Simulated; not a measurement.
**WO3 under strain — O-17 NMR of the central transition**

Cell: a COD entry, relaxed with PBE at fixed cell and then changed (z compressed by 2 %, ions relaxed).

```yaml
crystal:
  lattice:
    - [5.55800, 0.00000, 0.00000]
    - [0.00000, 5.55800, 0.00000]
    - [0.00000, 0.00000, 3.67010]
  atoms:
    - { symbol: W, position: [0.50000, 0.00000, 0.99989] }
    - { symbol: W, position: [0.00000, 0.50000, 0.00011] }
    - { symbol: O, position: [0.50000, 0.00000, 0.49995] }
    - { symbol: O, position: [0.00000, 0.50000, 0.50005] }
    - { symbol: O, position: [0.25000, 0.75000, 0.00000] }
    - { symbol: O, position: [0.75000, 0.75000, 0.00000] }
    - { symbol: O, position: [0.75000, 0.25000, 0.00000] }
    - { symbol: O, position: [0.25000, 0.25000, 0.00000] }
```

Atoms are numbered from 1 in the order listed; like atoms form one site, named after its first atom.

Level of theory: DFT, PBE, plane waves and PAW, scalar-relativistic, 420 eV cutoff, Γ-centred 6×6×8 k-points, Fermi–Dirac smearing 0.02 eV.

O-17 has I = 5/2 and Q = -25.58 mb (Pyykkö 2018); at 7.05 T its Larmor frequency is ν₀ = 40.7 MHz. Only the quadrupole interaction is simulated: positions count from each site's isotropic chemical shift, and J coupling is left out, as are shift anisotropy and dipolar coupling, which fast spinning averages.

**Question.** What does the O-17 spectrum (fast magic-angle spinning) show for each site?

**Answer.** 

```tsv
site	first shell	C_Q (MHz)	η	P_Q (MHz)	δ_QIS (ppm)	breadth (kHz)
O3	2 W at 1.83–1.84 Å, angle 180°	-0.473	0.00	0.473	-0.812	0.0708
O5	2 W at 1.97 Å, angle 180°	-2.95	0.32	3.00	-32.6	3.05
```

δ_QIS = −(ν_Q²/30ν₀²)[I(I+1) − 3/4](1 + η²/3) × 10⁶ ppm with ν_Q = 3|C_Q|/[2I(2I−1)]; it falls as 1/B₀² in ppm, and the breadth as 1/B₀ in kHz.

An axis of threefold or higher order runs through O3, so V_zz lies along it and η is zero. At O5 V_zz points along the line of its two bonds (within 1°).

Without spin–orbit coupling the gradients at and beside W can be off by some per cent, at some sites by more. With a gap of 0.4 eV on this mesh, small gradients can still move by 0.1 × 10²¹ V/m² or more as the k-mesh gets denser. The database positions were far from equilibrium, so the relaxed structure may not be the compound's real one.

Cost: the run behind this (8 atoms in its input) needed 19 s (wall time) on one thread of Intel Xeon 6975P-C (Granite Rapids), with a peak memory of 0.56 GiB. Launch command: `dft run input.yaml --threads 1 --pin off --max-ram 3072MiB --backend cpu --events-out ev --progress --plain --runs-dir out`. The host was shared with other jobs. The program was a development build.
